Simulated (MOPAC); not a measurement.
Settings test, MOPAC on CdS

Simulated with MOPAC 23.2.5. This is a test of settings. The cell was built from a prototype and was relaxed with r2SCAN in plane waves (unnamed code). Not every such cell is a known phase. All runs are without spin polarisation.

The symmetry is P6_3/mmc (No. 194, hexagonal); a = 4.409 Å, c = 5.748 Å in the conventional setting, 24.19 Å³ an atom. Around Cd lie 5 S at 2.55–2.87 Å; around S lie 5 Cd at 2.55–2.87 Å.

The base run uses PM7 on a cluster of 72 atoms.

```
PM7 1SCF GRADIENTS AUX(PRECISION=6) THREADS=1
crystal as a cluster of 3x3x2 conventional cells

Cd 0.000000 1 2.545266 1 1.437030 1
Cd 2.204265 1 1.272633 1 4.311089 1
S 2.204265 1 1.272633 1 1.437030 1
S 0.000000 1 2.545266 1 4.311089 1
Cd 0.000000 1 2.545266 1 7.185148 1
Cd 2.204265 1 1.272633 1 10.059207 1
S 2.204265 1 1.272633 1 7.185148 1
S 0.000000 1 2.545266 1 10.059207 1
Cd -2.204265 1 6.363164 1 1.437030 1
Cd 0.000000 1 5.090532 1 4.311089 1
S 0.000000 1 5.090532 1 1.437030 1
S -2.204265 1 6.363164 1 4.311089 1
Cd -2.204265 1 6.363164 1 7.185148 1
Cd 0.000000 1 5.090532 1 10.059207 1
S 0.000000 1 5.090532 1 7.185148 1
S -2.204265 1 6.363164 1 10.059207 1
Cd -4.408530 1 10.181063 1 1.437030 1
Cd -2.204265 1 8.908430 1 4.311089 1
S -2.204265 1 8.908430 1 1.437030 1
S -4.408530 1 10.181063 1 4.311089 1
Cd -4.408530 1 10.181063 1 7.185148 1
Cd -2.204265 1 8.908430 1 10.059207 1
S -2.204265 1 8.908430 1 7.185148 1
[... 35 lines left out ...]
S 8.817059 1 5.090532 1 1.437030 1
S 6.612794 1 6.363164 1 4.311089 1
Cd 6.612794 1 6.363164 1 7.185148 1
Cd 8.817059 1 5.090532 1 10.059207 1
S 8.817059 1 5.090532 1 7.185148 1
S 6.612794 1 6.363164 1 10.059207 1
Cd 4.408530 1 10.181063 1 1.437030 1
Cd 6.612794 1 8.908430 1 4.311089 1
S 6.612794 1 8.908430 1 1.437030 1
S 4.408530 1 10.181063 1 4.311089 1
Cd 4.408530 1 10.181063 1 7.185148 1
Cd 6.612794 1 8.908430 1 10.059207 1
S 6.612794 1 8.908430 1 7.185148 1
S 4.408530 1 10.181063 1 10.059207 1
Tv 13.225589 1 0.000000 1 0.000000 1
Tv -6.612794 1 11.453696 1 0.000000 1
Tv 0.000000 1 0.000000 1 11.496236 1
```

Command: `mopac run.mop`. It took 11 s on 1 thread of Arm Neoverse V2 (shared host), peak memory 0.061 GiB.

It converged with a gap of 5.66 eV. MOPAC's gap is a Hartree-Fock orbital gap, usually far wider than a measured one, and its energy is the heat of formation.

Each further run moved one setting: method (Hamiltonian); CHARGE (charge of the cell); cluster (size of the cluster in conventional cells). Changes are from the base run, which isn't itself converged in every setting; energies of another Hamiltonian, functional, basis or charge aren't compared.

```tsv
setting	how it ended	gap change (eV)	energy change (meV/atom)	time (s)
method = RM1	refused	–	–	0.04
method = PM6-D3H4	converged	-2.91	–	120
method = PM6-ORG	refused	–	–	0.04
method = MNDO	refused	–	–	0.04
CHARGE = 2 (poor on purpose)	refused	–	–	0.04
cluster = 1x1x1 (poor on purpose)	refused	–	–	0.04
```

With method = RM1 nothing was computed: the Hamiltonian has no parameters for an element here. With method = PM6-ORG nothing was computed: the Hamiltonian has no parameters for an element here. With method = MNDO nothing was computed: the Hamiltonian has no parameters for an element here. With CHARGE = 2 nothing was computed: the program refuses a charged unit cell. With cluster = 1x1x1 nothing was computed: the program stopped at its input check.

The end of the log, shortened, for method = RM1:

```
    NO.       ATOM           X           Y           Z
  S: (RM1): G.B. ROCHA, R.O. FREIRE, A.M.SIMAS, J.J.P. STEWART, J. COMP. CHEM. 27, 1101 (2006)
 DATA ARE NOT AVAILABLE FOR ELEMENT NO. 48
          SOME ELEMENTS HAVE BEEN SPECIFIED FOR WHICH
          NO PARAMETERS ARE AVAILABLE.  CALCULATION STOPPED.
          Parameters for some elements are missing
           Empirical Formula: Cd36 S36  =    72 atoms
 *     Error and normal termination messages reported in this calculation     *
 * Parameters for some elements are missing                                   *
 * JOB ENDED NORMALLY                                                         *
 TOTAL JOB TIME:             0.01 SECONDS
 == MOPAC DONE ==
```

Spin-orbit coupling is left out.
